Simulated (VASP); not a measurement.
CsYS2:

```
Y Cs S
1.0
     4.09154    0.00000    0.00000
    -2.04577    3.54339    0.00000
    -2.04577    1.18113    7.69759
Y Cs S
1 1 2
Direct
  0.50000 0.50000 0.50000
  0.00000 0.00000 0.00000
  0.23090 0.76910 0.69270
  0.76910 0.23090 0.30730
```

The cell was built by a generator and needn't be a form met in nature.

Base run:

| Quantity | Value |
| --- | --- |
| Program | VASP 6.6.1 |
| Functional | PBEsol |
| Dispersion | D4 |
| Potentials or basis | VASP PAW PBE potentials, release 64 (Y_sv, Cs_sv, S) |
| Cutoff | 520 eV |
| k mesh | 5 × 5 × 5 |
| Occupations | fermi-dirac, width 0.1 eV |
| Spin | no spin polarisation |

Its results: band gap on the k mesh 2.06 eV, indirect (least direct gap 2.47 eV); pressure -1.3 GPa; largest force 0.588 eV/Å.

Task: The run is repeated on the same cell with these changes: dispersion from D4 to none; further incar settings from ALGO = Fast; EDIFF = 1e-07; NBANDS = 24 to ALGO = Normal; EDIFF = 1e-06; NBANDS = 24. What comes out?

Result: Band gap on the k mesh 2.06 eV, indirect (least direct gap 2.47 eV); pressure -0.5 GPa; largest force 0.587 eV/Å.

Caveats: the PAW data sets were made with another functional, which shifts forces and pressure a little; spin-orbit coupling is left out, which moves the levels of the heavy elements; an odd mesh through Γ misses points on the zone boundary, where band edges often lie.

Wall time of the runs with 4 atoms in the input: PBEsol single point, 60 s; PBEsol+D4 single point, 1.8 min. They ran on one MPI rank of Intel Xeon Platinum 8488C (Sapphire Rapids). Launch command: `mpirun -np 1 vasp_std > vasp.out`. The times give a sense of scale, and aren't a controlled comparison. The hosts were shared, so the times are rough.
